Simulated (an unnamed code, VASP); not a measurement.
**C in two plane-wave programs**

One calculation is typed for both programs; each brings its own data sets. How far apart do they land? The cell is taken from a series of runs on this material, whose earlier steps may have relaxed, scaled, displaced or heated it; both programs get it as it stands.

Program: the unnamed code. Level of theory: plane waves, with VASP 6.6.1 beside it; HSE06. Results are calculated unless marked as measured.

### 1. The starting structure

The structure is cubic, space group Fd-3m (No. 227). The conventional cell has a = 3.481 Å, b = 3.481 Å, c = 3.481 Å, α = 90.00°, β = 90.00°, γ = 90.00°. Nearest to C lie 4 C at 1.51 Å.

### 2. The unnamed code: single point, HSE06

The unnamed code runs on its PAW soft_1 files.

A single point takes one fixed geometry, so differences don't come from the geometry; what else differs is listed under the comparison.

The input, input.yaml:

```yaml
crystal:
  lattice:
    - [0.0, 1.7405918833, 1.7405918833]
    - [1.7405918833, 0.0, 1.7405918833]
    - [1.7405918833, 1.7405918833, 0.0]
  atoms:
    - { symbol: C, position: [0.5, 0.5, 0.5] }
    - { symbol: C, position: [0.75, 0.75, 0.75] }
kpoints:
  mp_grid: { grid: [9, 9, 9] }
scf:
  occupations: { method: fermi_dirac, width: 0.02 }
hamiltonian:
  xc: hse06
  pseudopotentials: { kind: paw, paw: { folder: soft_1 } }
basis:
  ecutwfc: 600
output:
  forces: true
  stress: true
```

On the command line:

```sh
$ dft run input.yaml --threads 8 --pin off --max-ram 18432MiB --backend cpu --events-out ev --progress --plain --runs-dir out
```

Numbers of over 12 decimals in the logs are rounded to 6 here.

Log:

```text
Warning: output.stress: scf.convergence.dr2_threshold = 1e-7 eV (the SCF's general default) is looser than the 2e-10 eV advised for a printed stress (1e-10 eV for each atom of the cell: 2). What an SCF threshold leaves in a stress goes as its square root, and in the free energy as the threshold itself, and one threshold admits the most on a small cell: [figures from the program's tests cut] Set scf.convergence.dr2_threshold to 2e-10 eV or tighter. The threshold is an SCF's pass mark: one that does not reach it within its budget of iterations ends unconverged, or closes short of it on a stop that the run arms, and scf.convergence.dr2_threshold's page says what that costs each kind of run
Warning: output.stress: scf.exx.energy_threshold = 1e-6 eV is looser than the 2e-8 eV advised for a stress under a hybrid functional (1e-8 eV for each atom of the cell: 2). Every SCF of the exchange loop can meet its threshold on dr2 while the loop round them stops early: no threshold on dr2 bounds what that leaves in the stress. Set scf.exx.energy_threshold to 2e-8 eV or tighter. The threshold is the loop's pass mark: a loop that does not reach it within its budget of cycles ends unconverged, and scf.exx.energy_threshold's page has the law
Engine: dft, aarch64-unknown-linux-gnu
Pseudopotentials: kind: paw
Pseudopotential: C, paw, valence charge 4, recommended cutoff 420 eV (normal), soft_1/C.paw
Functional definition: HSE06
  parameter a = 0.25
  parameter omega = 0.11/bohr
  exchange = pbe_x - a*pbe_x_sr(omega) + a*exact_x_sr(omega)
  correlation = pbe_c
Crystal: 2 atoms, lattice volume = 10.547 Å³
Basis set: ecut = 600 eV, 339 PW (Γ), exchange–correlation on 40×40×40 points (8 copies of the dense FFT grid, shifted against one another)
Bands: 8, of which v1, the nominal top of the filled ones, is band 4 counted from 1 (3 counted from 0)
Symmetry: 48 space group operations
Space group: Fd-3m (ITA 227), of the structure as read, at distance tolerance 2.2e-5 Å
k-points: 35 of 729
Non-local potential: C, projectors of the file, l = 0: 2, l = 1: 2, l = 2: 1
PAW form: soft (Blöchl's): semilocal exchange-correlation on the pseudo side does not see the compensation charge
PAW frozen core: C, regenerated for the run's functional, and the local potential with it (the file was generated under x = pbe(κ = 0.804, μ = 0.219515), c = pbe(β = 0.066725))
PAW one-centre angular grid: C, 110 points (default); XC on 64 Gauss nodes
Initial density: superposition of atomic densities (chi_scale 0.1, normalization cell)
Initial wavefunctions: pseudopotential atomic-orbital guess
Functional: x = pbe(κ = 0.804, μ = 0.219515), c = pbe(β = 0.066725), warm-up for x = pbe(κ = 0.804, μ = 0.219515) + 0.25 (exact − pbe) at short range (hse, ω = 0.207870 Å⁻¹), c = pbe(β = 0.066725); HSE06 as pw.x's `hse` composes it (authors' and Libxc's form: `xc: wpbeh`)
SCF iter   1: F=—  HF=-502.200501 eV  |F-HF|=—  |Δ(HF+E_count)|=         —  Δρ=1.57e-1  dr2=1.82e0  ethr=1.00e-1  ⟨swp⟩=3.9  Hψ=900  notcnv=0
preconditioner: auto → none  [insulator: Δε(μ)=5.070 eV  Ē_g=20.735 eV  σ=0.020 eV  W_gap=1.00  n_scr=0 (ndim 8)  ℏωp=32.3 eV  f_vac=0.000  D(μ)=0.00/eV (n_scr^D=0)]
SCF iter   2: F=—  HF=-501.586545 eV  |F-HF|=—  |Δ(HF+E_count)|=   6.14e-1  Δρ=6.25e-2  dr2=2.54e-1  ethr=2.27e-2  ⟨swp⟩=2.5  Hψ=577  notcnv=0
iter 3 solved again at ethr=1.47e-5 eV; its pass at ethr=3.18e-3 eV (dr2=1.18e-3 eV) is discarded
SCF iter   3: F=-501.523008 eV  HF=-501.522250 eV  |F-HF|=7.58e-4  |Δ(HF+E_count)|=   6.43e-2  Δρ=5.62e-3  dr2=1.04e-3  ethr=1.47e-5  ⟨swp⟩=3.0  Hψ=1406  notcnv=0
eigensolver tolerance schedule: the retry pair's looser diagonalisation over-reported the residual by 0.13 of it (diagonalisation noise at 0.13 of the residual, at the tolerance the schedule requests for it); recorded, not acted on — ethr = c·dr2/N_el stays at c = 1.0e-1
SCF 1 stopped early in 3 iterations: F = -501.523008 eV  dr2 = 1.04e-3
  greatest PAW one-centre occupation: 0.659 electrons in one spin orbital (limit 2), on the C atom at site 1 (counted from 0), in its partial waves of l = 0
Initial density: handed on by an earlier stage of this run
Initial wavefunctions: those handed on with the density
Functional: x = pbe(κ = 0.804, μ = 0.219515) + 0.25 (exact − pbe) at short range (hse, ω = 0.207870 Å⁻¹), c = pbe(β = 0.066725); HSE06 as pw.x's `hse` composes it (authors' and Libxc's form: `xc: wpbeh`)
Exchange kernel: α = 0.2500, screened, ω = 0.2079 Å⁻¹, Wigner–Seitz truncation, v(0) = 1046.0452 eV·Å³, q-mesh 9×9×9, nearest image of the exchange supercell L = 22.15 Å, pair-density grid 12×12×12, without the augmentation charges, whose exchange is taken in its separable form by FFT convolution over the k-point mesh (sized by the pseudopotential files, 18×18×18 at the most), smooth part of the exact exchange by density-matrix convolution
Frozen-core exchange: fock
SCF iter   1: F=—  HF=-501.722008 eV  |F-HF|=—  |Δ(HF+E_count)|=         —  Δρ=1.50e-2  dr2=8.39e-3  ethr=1.30e-4  ⟨swp⟩=4.4  Hψ=1079  notcnv=0
preconditioner: auto → none  [insulator: Δε(μ)=5.448 eV  Ē_g=23.340 eV  σ=0.020 eV  W_gap=1.00  n_scr=0 (ndim 8)  ℏωp=32.3 eV  f_vac=0.000  D(μ)=0.00/eV (n_scr^D=0)]
SCF iter   2: F=—  HF=-501.719472 eV  |F-HF|=—  |Δ(HF+E_count)|=   2.54e-3  Δρ=6.96e-3  dr2=1.58e-3  ethr=9.53e-5  ⟨swp⟩=2.4  Hψ=575  notcnv=0
SCF iter   3: F=—  HF=-501.720912 eV  |F-HF|=—  |Δ(HF+E_count)|=   1.44e-3  Δρ=1.20e-3  dr2=4.86e-5  ethr=1.86e-5  ⟨swp⟩=2.9  Hψ=580  notcnv=0
SCF iter   4: F=-501.720900 eV  HF=-501.720900 eV  |F-HF|=5.21e-8  |Δ(HF+E_count)|=   1.13e-5  Δρ=9.56e-5  dr2=1.33e-6  ethr=5.50e-7  ⟨swp⟩=2.4  Hψ=455  notcnv=0
SCF 2 stopped early in 4 iterations: F = -501.720900 eV  dr2 = 1.33e-6
  greatest PAW one-centre occupation: 0.662 electrons in one spin orbital (limit 2), on the C atom at site 1 (counted from 0), in its partial waves of l = 0
hybrid outer 1: dexx = +1.874e-3 eV, tail = 6.16e-6 eV
Exchange kernel: α = 0.2500, screened, ω = 0.2079 Å⁻¹, Wigner–Seitz truncation, v(0) = 1046.0452 eV·Å³, q-mesh 9×9×9, nearest image of the exchange supercell L = 22.15 Å, pair-density grid 12×12×12, without the augmentation charges, whose exchange is taken in its separable form by FFT convolution over the k-point mesh (sized by the pseudopotential files, 18×18×18 at the most), smooth part of the exact exchange by density-matrix convolution
Frozen-core exchange: fock
SCF iter   1: F=—  HF=-501.720883 eV  |F-HF|=—  |Δ(HF+E_count)|=         —  Δρ=5.62e-5  dr2=1.65e-7  ethr=3.85e-7  ⟨swp⟩=3.6  Hψ=716  notcnv=0
preconditioner: auto → none  [insulator: Δε(μ)=5.516 eV  Ē_g=23.345 eV  σ=0.020 eV  W_gap=1.00  n_scr=0 (ndim 8)  ℏωp=32.3 eV  f_vac=0.000  D(μ)=0.00/eV (n_scr^D=0)]
SCF iter   2: F=-501.720883 eV  HF=-501.720883 eV  |F-HF|=2.70e-9  |Δ(HF+E_count)|=   5.36e-9  Δρ=1.12e-5  dr2=7.04e-9  ethr=1.54e-9  ⟨swp⟩=3.0  Hψ=547  notcnv=0
SCF 3 converged in 2 iterations: F = -501.720883 eV  dr2 = 7.04e-9
  Residual-converged pass: ⟨swp⟩=3.0  Hψ=554  notcnv=0  max |occ|·‖R‖ = 1.9e-6 eV (tolerance 2.4e-6 eV)  dr2=7.02e-9  dr2_onsite=5.27e-10  max |Δocc| = 0.0e0
hybrid outer 2: dexx = +6.152e-8 eV, tail = 1.58e-8 eV, Δε = 1.59e-3 eV (about 1.06e-4 eV left of the loop's levels)
hybrid SCF converged: 2 outer / 6 inner (+3 warm-up), last move |dexx| = 6.15e-8 eV, tail = 1.58e-8 eV
Stability not checked: this state was not tested for a lower state beside it, because the functional holds exact exchange (a hybrid, or Hartree-Fock), whose exchange loop this test does not read (fock_operator; see scf.lower_state_search)
Free energy (F): -501.720883 eV
Frozen-core exchange: fock
Harris-Foulkes:  -501.720883 eV  (|F-HF|=2.70e-9)
Internal energy: -501.720883 eV  (E = F + TS)
E sigma→0 (E₀):  -501.720883 eV
Fermi energy:    16.821465 eV
--- Per-component energies (eV) ---
  E_band       = 29.905884
  E_kinetic    = 184.670034
  E_local      = -103.413503  (includes V_loc(G=0)·N_el)
  E_nonlocal   = 45.489229
  E_hartree    = 25.196456
  E_xc         = -78.376716
  E_vxc        = -95.884129  (∫ρ·V_xc dr)
  E_exx        = -18.709235  (= α·E_x^exact, valence–valence)
  E_paw        = -200.029593  (= ΣΔE_a)
  E_vpaw       = -13.930672  (= ΣTr[D̂ρ^β])
  E_aug_tail   = 0.000009  (compensation charges beyond the density's cutoff)
  E_ewald      = -356.513128
  E_core_change = -0.034436  (= ΣΔE_core)
  E_smearing   = -0.000000  (= −TS)
  E_closure    = 0.000001  (closes the sum)
  Σ components = -501.720883   (vs F -501.720883, Δ=0.00e0)
--- Forces (eV/Å), atoms counted from 1 ---
  atom   1  C     -0.00000000     0.00000000    -0.00000000
  atom   2  C     -0.00000000     0.00000000    -0.00000000
  max |Σ_I F_I| component: 2.22e-16 eV/Å
--- Stress (GPa, compression-positive) ---
       28.403917      -0.000000       0.000000
       -0.000000      28.403917       0.000000
        0.000000       0.000000      28.403917
  P = ⅓ Tr σ = 28.4039 GPa (284.039 kbar)
--- Band table (eV; the first three rows and the last of 35) ---
  k-point 0: bands = ["-10.5218", "14.0703", "14.0703", "14.0703", "21.2698", "21.2698"]
  k-point 1: bands = ["-10.1339", "11.8001", "13.4563", "13.4563", "22.0815", "22.0815"]
  k-point 2: bands = ["-8.9775", "7.5829", "12.3107", "12.3107", "23.5070", "23.5070"]
  k-point 34: bands = ["-1.0586", "1.4815", "3.9961", "5.4983", "25.8855", "26.0298"]
  guard bands above this table: 2 of the run's 8 bands. The solve was not asked for them (output.publish_guard_bands: true or output.eigenvalues: true publishes all)
```

Together with a second run for the bands (not shown), it took 64 s on 8 threads of Arm Neoverse V2, shared host.

In the SCF lines HF is the Harris–Foulkes energy and dr2 the Hartree energy of the density residual, in eV; the loop may stop once dr2 is under the threshold and the program's other checks hold. Hψ counts applications of the Hamiltonian.

The run ends at a pressure of 28.40 GPa.

### 3. VASP: single point, HSE06

The same cell, functional, mesh and smearing now go to VASP, with its own data sets.

Lines of VASP's logs that name or quote its potential files are left out.

The run reads the wave functions of an earlier VASP run, which isn't shown here.

The input, INCAR:

```
SYSTEM = C
PREC = Accurate
ENCUT = 520
EDIFF = 1E-06
NELM = 100
ISMEAR = -1
SIGMA = 0.02
LREAL = .FALSE.
ALGO = Normal
LHFCALC = .TRUE.
AEXX = 0.25
GGA = PE
HFSCREEN = 0.208
LASPH = .TRUE.
NBANDS = 10
PRECFOCK = Fast
LORBIT = 11
LWAVE = .FALSE.
LCHARG = .FALSE.
KPAR = 8
ISIF = 2
```

The input, POSCAR:

```
C
1.0
    0.0000000000      1.7405918833      1.7405918833
    1.7405918833      0.0000000000      1.7405918833
    1.7405918833      1.7405918833      0.0000000000
C
2
Direct
    0.5000000000      0.5000000000      0.5000000000
    0.7500000000      0.7500000000      0.7500000000
```

The input, KPOINTS:

```
Automatic mesh
0
Gamma
9 9 9
0 0 0
```

The projector-augmented-wave data sets are C (PBE family, release 64).

On the command line:

```sh
$ mpirun -np 8 vasp_std
```

Log:

```text
[banner, memory and clock lines left out]
running    8 mpi-ranks, on    1 nodes
 distrk:  each k-point on    1 cores,    8 groups
 distr:  one band on    1 cores,    1 groups

 POSCAR found type information on POSCAR C
 POSCAR found :  1 types and       2 ions
|                                                                             |
|           W    W    AA    RRRRR   N    N  II  N    N   GGGG   !!!           |
|           W    W   A  A   R    R  NN   N  II  NN   N  G    G  !!!           |
|           W    W  A    A  R    R  N N  N  II  N N  N  G       !!!           |
|           W WW W  AAAAAA  RRRRR   N  N N  II  N  N N  G  GGG   !            |
|           WW  WW  A    A  R   R   N   NN  II  N   NN  G    G                |
|           W    W  A    A  R    R  N    N  II  N    N   GGGG   !!!           |
|                                                                             |
|     For optimal performance we recommend to set                             |
|       NCORE = 2 up to number-of-cores-per-socket                            |
|     NCORE specifies how many cores store one orbital (NPAR=cpu/NCORE).      |
|     This setting can greatly improve the performance of VASP for DFT.       |
|     The default, NCORE=1 might be grossly inefficient on modern             |
|     multi-core architectures or massively parallel machines. Do your        |
|     Unfortunately you need to use the default for GW and RPA                |
|     calculations (for HF NCORE is supported but not extensively tested      |
|     yet).                                                                   |
|                                                                             |

 LDA part: xc-table for (Slater+PW92), standard interpolation
 found WAVECAR, reading the header
 POSCAR, INCAR and KPOINTS ok, starting setup
 FFT: planning ... GRIDC
 FFT: planning ... GRID_SOFT
 FFT: planning ... GRID
 reading WAVECAR
 the WAVECAR file was read successfully
 initial charge from wavefunction
 entering main loop
       N       E                     dE             d eps       ncg     rms          rms(c)
DAV:   1    -0.209967826981E+02   -0.20997E+02   -0.26832E-01   728   0.411E+00    0.723E-01
DAV:   2    -0.209972068517E+02   -0.42415E-03   -0.13470E-03   762   0.317E-01    0.449E-01
DAV:   3    -0.209967352150E+02    0.47164E-03   -0.29742E-04   762   0.144E-01    0.244E-01
DAV:   4    -0.209966052872E+02    0.12993E-03   -0.88737E-05   726   0.824E-02    0.132E-01
DAV:   5    -0.209965696918E+02    0.35595E-04   -0.20987E-05   740   0.406E-02    0.721E-02
DAV:   6    -0.209965591223E+02    0.10569E-04   -0.51657E-06   752   0.206E-02    0.392E-02
DAV:   7    -0.209965559039E+02    0.32184E-05   -0.13084E-06   650   0.107E-02    0.215E-02
DAV:   8    -0.209965549244E+02    0.97955E-06   -0.34817E-07   362   0.575E-03
   1 F= -.20996555E+02 E0= -.20996555E+02  d E =-.302391E-13
```

From OUTCAR (step 3):

```text
ion  position               nearest neighbor table
   1  0.500  0.500  0.500-   2 1.51   2 1.51   2 1.51   2 1.51
   2  0.750  0.750  0.750-   1 1.51   1 1.51   1 1.51   1 1.51

  LATTYP: Found a face centered cubic cell.
 ALAT       =     3.4811837666

 Subroutine GETGRP returns: Found 48 space group operations
 (whereof 24 operations were pure point group operations)

The static configuration has the point symmetry T_d .
 The point group associated with its full space group is O_h .

 Found     35 irreducible k-points:

   k-points           NKPTS =     35   k-points in BZ     NKDIM =    729   number of bands    NBANDS=     10

   dimension x,y,z NGX =    18 NGY =   18 NGZ =   18
   dimension x,y,z NGXF=    36 NGYF=   36 NGZF=   36

   ENCUT  =  520.0 eV  38.22 Ry    6.18 a.u.   4.58  4.58  4.58*2*pi/ulx,y,z

   NELECT =       8.0000    total number of electrons

 k-points in reciprocal lattice and weights: Automatic mesh
   0.00000000  0.00000000  0.00000000       0.001
   0.11111111  0.00000000  0.00000000       0.011
   0.22222222  0.00000000  0.00000000       0.011
   0.33333333  0.00000000  0.00000000       0.011
   0.44444444  0.00000000  0.00000000       0.011
   0.11111111  0.11111111  0.00000000       0.008
   0.22222222  0.11111111  0.00000000       0.033
   0.33333333  0.11111111  0.00000000       0.033
   0.44444444  0.11111111  0.00000000       0.033
[...]
-0.33333333  0.44444444  0.11111111       0.033
  -0.33333333  0.44444444  0.22222222       0.033

  exchange ACFDT corr.  =         0.00000000  see jH, gK, PRB 81, 115126

 average (electrostatic) potential at core
       1 -40.5460       2 -40.5460

 E-fermi :  10.6984

 k-point     1 :       0.0000    0.0000    0.0000
  band No.  band energies     occupation
      1     -14.4061      2.00000
      2      10.1844      2.00000
      3      10.1844      2.00000
      4      10.1844      2.00000
      5      17.3763      0.00000
      6      17.3763      0.00000
      7      17.3763      0.00000
      8      27.2309      0.00000
      9      32.0461      0.00000
    ...

 k-point     2 :       0.1111    0.0000    0.0000
  band No.  band energies     occupation
      1     -14.0182      2.00000
      2       7.9120      2.00000
      3       9.5703      2.00000
      4       9.5703      2.00000
      5      18.1900      0.00000
      6      18.1900      0.00000
      7      18.6542      0.00000
      8      27.4330      0.00000
      9      32.6659      0.00000
    ...

 k-point     3 :       0.2222    0.0000    0.0000
  band No.  band energies     occupation
      1     -12.8618      2.00000
      2       3.6944      2.00000
      3       8.4261      2.00000
      4       8.4261      2.00000
      5      19.6171      0.00000
      6      19.6171      0.00000
      7      20.2427      0.00000
      8      27.9311      0.00000
      9      33.5948      0.00000
    ...

  Total        1.9527635      1.9527635      1.9527635      0.0000000     -0.0000000      0.0000000
  in kB      296.6466004    296.6466004    296.6466004      0.0000000     -0.0000000      0.0000000
  external PRESSURE =     296.6466004 kB  Pullay stress =       0.0000000 kB

  energy-cutoff  :      520.00
  volume of cell :       10.55
      direct lattice vectors                 reciprocal lattice vectors
     0.000000000  1.740591883  1.740591883    -0.287258607  0.287258607  0.287258607
     1.740591883  0.000000000  1.740591883     0.287258607 -0.287258607  0.287258607
     1.740591883  1.740591883  0.000000000     0.287258607  0.287258607 -0.287258607

 POSITION                                       TOTAL-FORCE (eV/Angst)
 -----------------------------------------------------------------------------------
      1.74059      1.74059      1.74059         0.000000      0.000000      0.000000
      2.61089      2.61089      2.61089        -0.000000     -0.000000     -0.000000
 -----------------------------------------------------------------------------------
    total drift:                                0.000000     -0.000000     -0.000000

  FREE ENERGIE OF THE ION-ELECTRON SYSTEM (eV)
  ---------------------------------------------------
  free  energy   TOTEN  =       -20.9965549244 eV

  energy  without entropy=      -20.9965549244  energy(sigma->0) =      -20.99655492

 total charge
# of ion       s       p       d       tot
------------------------------------------
    1        0.848   1.821   0.000   2.670
    2        0.848   1.821   0.000   2.670
--------------------------------------------------
tot          1.696   3.643   0.000   5.339

[... 3 further parts left out ...]
```

The gap is read on the k-mesh alone, so it is an upper bound where the band edges lie off the mesh. The PAW data sets were made with PBE, which is usual practice but a small mismatch for other functionals.

### 4. Differences

Known differences besides the potentials themselves: exact exchange at q = 0 is treated differently, which shows on coarse meshes; VASP keeps PBE cores, the unnamed code makes them for the functional; the cutoff is 600 eV in the unnamed code and 520 eV in VASP; VASP takes a coarser grid for exact exchange (PRECFOCK = Fast). Total energies have different zeros and are not compared.

Compared:

| quantity | unnamed code | VASP | difference |
| --- | --- | --- | --- |
| pressure (GPa) | 28.40 | 29.66 | -1.26 |
| gap on the k mesh (eV) | 5.516 | 5.504 | +0.013 |

A gap on the mesh is an upper bound, since the band edges may lie between its points.

### 5. What came out

- difference in gap on the k mesh (single point, HSE06): 0.013 eV
- difference in pressure (single point, HSE06): -1.3 GPa

In words: The difference in pressure is -1.3 GPa (single point, HSE06), beyond the 1 GPa picked in this series as the mark of a large difference. Such differences can come from data sets, numerical settings and the points named under the comparisons, not from the functional's error against experiment.

[Lines on the potential files, build, host, timing and source positions are cut from VASP's logs without a mark.]

[Logs are printed without paths, hosts, clocks, repeated set-up lines and the standing remarks that a program may print on its own settings, such as how far it seeks lower states.]

[Hosts, paths, dates, database ids (printed as entryN), source tags and the programs' standing remarks are cut or masked in the printed files.]

[VASP runs that did not converge can be left out without a line of their own.]
